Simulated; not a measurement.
Below is a relaxed structure of CaH. The cell was found from a structure generator's guess, not taken from experiment.

Level of theory: DFT PBE, scalar-relativistic, plane waves, PAW. Cutoff 420 eV, Γ-centred mesh, Gaussian smearing, no spin polarisation.

```xyz
4
Lattice="3.7152 0.0000 0.0000 -1.8576 3.2174 0.0000 0.0000 0.0000 5.7978" Properties=species:S:1:pos:R:3 pbc="T T T"
Ca    0.0000    2.1450    4.3483
Ca    1.8576    1.0725    1.4494
H     0.0000    0.0000    2.8989
H     0.0000    0.0000    0.0000
```

Energies over the elements count from the elements' standard structures at the same level (H₂ as a molecule), with no fitted energy shifts.

Question: What space group does it have?

Answer: P6_3/mmc (No. 194), the anti-nickel arsenide type. Conventional cell: a = 3.715 Å, c = 5.798 Å. Ca is surrounded by 6 H at 2.59 Å; H has 6 Ca at 2.59 Å and 2 H at 2.90 Å.

Question: How far does it lie from the elements in energy?

Answer: −0.23 eV/atom. It lies below the elements, which doesn't yet make it stable against other compounds or structures.

Question: Is it a metal?

Answer: Yes, bands cross the Fermi level on the 12×12×8 mesh.

The last run used a 12×12×8 mesh (in the run's order of axes) for its 4-atom cell and Gaussian smearing of 0.10 eV. With hydrogen, zero-point motion can shift formation energies by some tens of meV/atom. A structure relaxed within its symmetry needn't be a true minimum.

Wall times with 4 atoms in the input, where recorded: PBE single point, 1.6 s; PBE cell relaxation (2 runs), 14 to 21 s each. They ran on one thread of Arm Neoverse V1. Launch command: `dft run input.yaml --threads 1 --pin off --max-ram 2048MiB --backend cpu --events-out ev --progress --plain --runs-dir out`. This isn't a like-for-like benchmark. The hosts were shared, so the times are rough. The program was a development build.
